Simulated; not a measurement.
Two states of CoO

```xyz
4
Lattice="2.1811 2.1811 0.0000 -2.1811 2.1811 0.0000 0.0000 0.0000 4.3622" Properties=species:S:1:pos:R:3 pbc="T T T"
Co    0.0000    0.0000    0.0000
Co    0.0000    2.1811    2.1811
O     0.0000    0.0000    2.1811
O     0.0000    2.1811    0.0000
```

Method: PBE, with U_eff = 2.69 eV on Co d (all-electron-ortho-atomic projectors); PAW, plane waves to 420 eV, 7×7×5 Γ-centred mesh, fermi-dirac occupations (width 0.0149 eV), atoms fixed.

State A: Co1 up, Co2 up (collinear spin). State B: Co1 up, Co2 down (collinear spin).

Question: Which state is lower, and how do they differ?

Answer: State A is lower by 8.4 meV an atom at zero smearing.

```csv
state,free energy (meV/atom),largest moment in a small sphere (μB),net moment (μB/cell),gap on mesh (eV),pressure (GPa),largest force (eV/Å)
A,0.0,2.61,6.00,1.08,-4.7,0.00
B,8.4,2.60,0.00,1.22,-4.5,0.00
```

Origin: a known structure type with other elements, at an estimated volume, so it need not be a known compound. Caveats: gaps of Fe, Co and Ni magnets come out low on these datasets; an odd or shifted mesh can miss the band edges, so this level's true gap may be smaller.

Run times: of two timed runs behind this (inputs of 4 atoms), the shorter took 89 s of wall time and the longer 2.2 min, on one thread (processor not recorded). The program was a development build.
